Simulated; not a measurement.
Computed with DFT PBE, scalar-relativistic, plane waves, PAW. Settings: cutoff 420 eV, Γ-centred meshes spaced at most about 0.3 Å⁻¹, and about 0.25 Å⁻¹ or finer for metals (2π included), Gaussian smearing. No spin polarisation.

All energies are static (0 K, no zero-point motion).

**Question.** Order these relaxed structures of Zr2Si4GePd by energy, lowest first, with the energy over the lowest of them.
A.

```xyz
8
Lattice="3.8808 0.0000 0.0000 0.0000 3.8808 0.0000 0.0000 0.0000 8.8148" Properties=species:S:1:pos:R:3 pbc="T T T"
Zr    1.9404    1.9404    4.4074
Zr    0.0000    0.0000    0.0000
Si    0.0000    1.9404    6.7023
Si    1.9404    0.0000    6.7023
Si    0.0000    1.9404    2.1126
Si    1.9404    0.0000    2.1126
Ge    0.0000    0.0000    4.4074
Pd    1.9404    1.9404    0.0000
```

B.

```xyz
8
Lattice="4.8866 0.0000 0.0000 0.0000 4.8866 0.0000 0.0000 0.0000 5.6148" Properties=species:S:1:pos:R:3 pbc="T T T"
Zr    2.4433    2.4433    2.8074
Zr    0.0000    0.0000    2.8074
Si    0.0000    2.4433    1.2286
Si    2.4433    0.0000    1.2286
Si    0.0000    2.4433    4.3862
Si    2.4433    0.0000    4.3862
Ge    2.4433    2.4433    0.0000
Pd    0.0000    0.0000    0.0000
```

C.

```xyz
16
Lattice="3.6535 0.0000 0.0000 0.0000 3.8751 0.0000 0.0000 0.0000 19.5467" Properties=species:S:1:pos:R:3 pbc="T T T"
Zr    1.8268    0.0000    3.1082
Zr    0.0000    1.9376   16.4385
Zr    0.0000    0.0000   13.4295
Zr    1.8268    1.9376    6.1171
Si    0.0000    0.0000    0.0757
Si    1.8268    1.9376   19.4709
Si    0.0000    1.9376    3.9315
Si    1.8268    0.0000   15.6151
Si    1.8268    0.0000   10.1856
Si    0.0000    1.9376    9.3610
Si    0.0000    0.0000    5.2392
Si    1.8268    1.9376   14.3075
Ge    0.0000    0.0000    7.6810
Ge    1.8268    1.9376   11.8657
Pd    1.8268    0.0000   17.9920
Pd    0.0000    1.9376    1.5547
```

D.

```xyz
8
Lattice="-2.9832 2.9832 3.7299 2.9832 -2.9832 3.7299 2.9832 2.9832 -3.7299" Properties=species:S:1:pos:R:3 pbc="T T T"
Zr    0.0000    2.9832    0.0000
Zr    2.9832    0.0000    0.0000
Si   -1.2030    1.2030    5.6008
Si    1.2030   -1.2030    5.6008
Si    1.7802    1.7802   -1.8709
Si    1.2030    1.2030    1.8591
Ge    0.0000    0.0000    3.7299
Pd    0.0000    0.0000    0.0000
```

**Answer.** C (0 meV/atom), D (29 meV/atom), A (107 meV/atom), B (144 meV/atom). Forms: C Pmmn; D I-42m; A P4/mmm; B P4/mmm. Counting Pd, Si or Zr atoms around Ge (for each partner element, those within 1.25 times its shortest distance or 1.15 times the sum of covalent radii, where it is the nearest in units of that sum or under 1.3; a plus sign parts groups by distance over the sum of covalent radii): C has Ge 7; D has Ge 8+4; A has Ge 4; B has Ge 2+8. C holds Si–Si chains (shortest 2.34 Å); B holds Si–Si pairs (shortest 2.46 Å) (bonds between like non-metal atoms; other contacts aren't counted). All come from invented guesses.

The k mesh leaves some 4 meV/atom of noise in the energy of each metallic cell. Cells relaxed within their symmetry can be saddle points. Some structure types and database cells were kept out of the candidates from the start, so a known form may be missing.
